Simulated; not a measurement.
All numbers below come from DFT PBE, scalar-relativistic, plane waves, PAW. Settings: cutoff 420 eV, Γ-centred meshes spaced at most about 0.3 Å⁻¹, and about 0.25 Å⁻¹ or finer for metals (2π included), Gaussian smearing. No spin polarisation.

Each guess is relaxed in cell and atoms at zero pressure, on a coarse mesh first where it starts far from rest and then on a converged one. The steps can't lower the symmetry of the start, but it can rise. Energies are static (0 K, no zero-point motion).

Two unrelaxed guesses for MgBe₂SeO₂:

A.

```yaml
crystal:
  lattice:
    - [-1.81004, 1.81004, 5.22631]
    - [1.81004, -1.81004, 5.22631]
    - [1.81004, 1.81004, -5.22631]
  atoms:
    - { symbol: Mg, position: [0.00000, 0.00000, 0.00000] }
    - { symbol: Be, position: [0.75000, 0.25000, 0.50000] }
    - { symbol: Be, position: [0.25000, 0.75000, 0.50000] }
    - { symbol: Se, position: [0.50000, 0.50000, 0.00000] }
    - { symbol: O, position: [0.35511, 0.35511, 0.00000] }
    - { symbol: O, position: [0.64489, 0.64489, 0.00000] }
```

B.

```yaml
crystal:
  lattice:
    - [2.40939, -4.01116, 0.00000]
    - [2.40939, 4.01116, 0.00000]
    - [0.00000, 0.00000, 3.88135]
  atoms:
    - { symbol: Mg, position: [0.50000, 0.50000, 0.50000] }
    - { symbol: Be, position: [0.50000, 0.00000, 0.50000] }
    - { symbol: Be, position: [0.00000, 0.50000, 0.50000] }
    - { symbol: Se, position: [0.00000, 0.00000, 0.00000] }
    - { symbol: O, position: [0.66418, 0.33582, 0.00000] }
    - { symbol: O, position: [0.33582, 0.66418, 0.00000] }
```

Problem. Where do they end, and which end is lower?

Solution. A ends lower, by 0.41 eV/atom. A: I4/mmm at 11.4 Å³/atom → I4/mmm at 11.8 Å³/atom; B: Cmmm at 12.5 Å³/atom → Cmmm at 15.7 Å³/atom. Counting O or Se atoms around Be and Mg (for each partner element, those within 1.25 times its shortest distance or 1.15 times the sum of covalent radii, where it is the nearest in units of that sum or under 1.3; a plus sign parts groups by distance over the sum of covalent radii), the end of A has Mg 4+2, Be 4 and the end of B has Mg 4, Be 4. The end of B holds Se–Se chains (shortest 2.54 Å); in the end of A the shortest Se–Se distance is 3.44 Å. End of A. Conventional cell: a = 3.435 Å, c = 11.955 Å. Mg has 4 Se at 2.43 Å and 2 O at 2.54 Å; Be has 4 O at 1.77 Å; around Se lie 4 Mg at 2.43 Å; around O lie 4 Be at 1.77 Å and 1 Mg at 2.54 Å. End of B. Conventional cell: a = 4.786 Å, b = 15.449 Å, c = 2.542 Å. Around Mg lie 2 Mg at 2.54 Å and 4 Se at 2.71 Å; around Be lie 4 O at 1.75 Å; Se has 2 Se at 2.54 Å and 4 Mg at 2.71 Å; O has 4 Be at 1.75 Å.

Ends held by symmetry can be saddle points. Weakly bound directions are ill-defined at this level, which has no dispersion term (Cmmm), and this can change margins and order among such cells.
